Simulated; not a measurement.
A crystal relaxed with r2SCAN has space group Amm2 (No. 38) and a = 3.114 Å, b = 6.227 Å, c = 8.798 Å.

```
atom  site       x       y       z
  Al    2a  0.0000  0.5000  0.5001
  Al    4e  0.5000  0.2505  0.7500
  Ga    2a  0.0000  0.5000  0.9998
  Xx    2b  0.5000  0.5000  0.6251
  Xx    4d  0.0000  0.2447  0.8722
  Xx    2b  0.5000  0.5000  0.1304
```

The r2SCAN gap is indirect, 3.79 eV (Γ to T), below the direct gap of 3.85 eV at Γ. The HSE06 gap is indirect, 4.40 eV (Γ to T), below the direct gap of 4.47 eV at Γ. Meshes: r2SCAN 8×6×6, HSE06 6×4×4. r2SCAN's ε∞ is 4.5 in all directions.

Q: Which element is Xx?
A. As
B. Sb
C. N
D. P

A: C. Xx is N: an ordered 8-atom cell of Al3GaN4 on the zincblende lattice (Amm2). Around Al lie 4 N at 1.89–1.91 Å; around Al lie 4 N at 1.88–1.90 Å; around Ga lie 4 N at 1.93–1.95 Å; around N lie 4 Al at 1.90–1.91 Å; around N lie 3 Al at 1.89 Å and 1 Ga at 1.95 Å; around N lie 2 Al at 1.88 Å and 2 Ga at 1.93 Å.

The calculation is spin-unpolarised, and the structure need not be a phase that has been made.

The meshes of the hybrids are coarse, so their gaps aren't converged to the digits shown.

Time and hardware: 7 timed runs behind this (inputs of 8 atoms) took 2.4 to 43 s of wall time each (median 11 s), on 4 threads of AMD EPYC 9R45 (Zen 5). Among them: r2SCAN single point, 3.4 s; r2SCAN relaxation, 7.1 s; HSE06 single point, 43 s. The times give a sense of scale, and aren't a controlled comparison. The hosts were shared with other jobs. The program was a development build.
